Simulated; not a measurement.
TbSi2: stable or not

The cell was found from a structure generator's guess, not taken from experiment.

The calculation used DFT PBE, scalar-relativistic, plane waves, PAW, and for the lanthanide a 4f-in-core norm-conserving potential. Settings of the last relaxation (3-atom cell): 690 eV, 14×14×12 k points, Gaussian smearing of 0.10 eV, no spin polarisation.

```
CELL_PARAMETERS angstrom
1.93404 -3.76644 0.00000
1.93404 3.76644 0.00000
0.00000 0.00000 4.00621
ATOMIC_POSITIONS crystal
Tb 0.00000 0.00000 0.00000
Si 0.33940 0.66060 0.50000
Si 0.66060 0.33940 0.50000
```

The zero of energy is the elements' standard structures at the same level; no fitted shifts are applied.

Task: These tests were run: energy against the elements; phonons at Γ. What do they show?

Result:

| test | result |
| --- | --- |
| energy against the elements | −0.53 eV/atom |
| phonons at Γ | lowest optical mode 127 cm⁻¹ |

It fails none of these tests. Other phases of the system weren't compared here, so this isn't yet thermodynamic stability. Phonons away from Γ weren't computed.

The run for the phonons used a 14×14×12 k mesh and Fermi–Dirac smearing of 0.15 eV.

The lanthanide is trivalent by construction, without f bands, f moments or other valences. The reference runs of the other elements, and any phases without the lanthanide, used 420 eV, which shifts energies against them by under 10 meV/atom. The lanthanide's reference is the lowest of its hcp, dhcp and fcc cells.

Wall-clock times, where recorded: PBE single point (3 atoms), 3.3 s; PBE cell relaxation (3 atoms), 4.4 min; PBE phonon run, 8.6 min. They ran on one thread of Arm Neoverse V2. Launch command: `dft run input.yaml --threads 1 --pin off --max-ram 2560MiB --backend cpu --events-out ev --progress --plain --runs-dir out`. The times give a sense of scale, and aren't a controlled comparison. The hosts were shared with other jobs. The program was a development build.
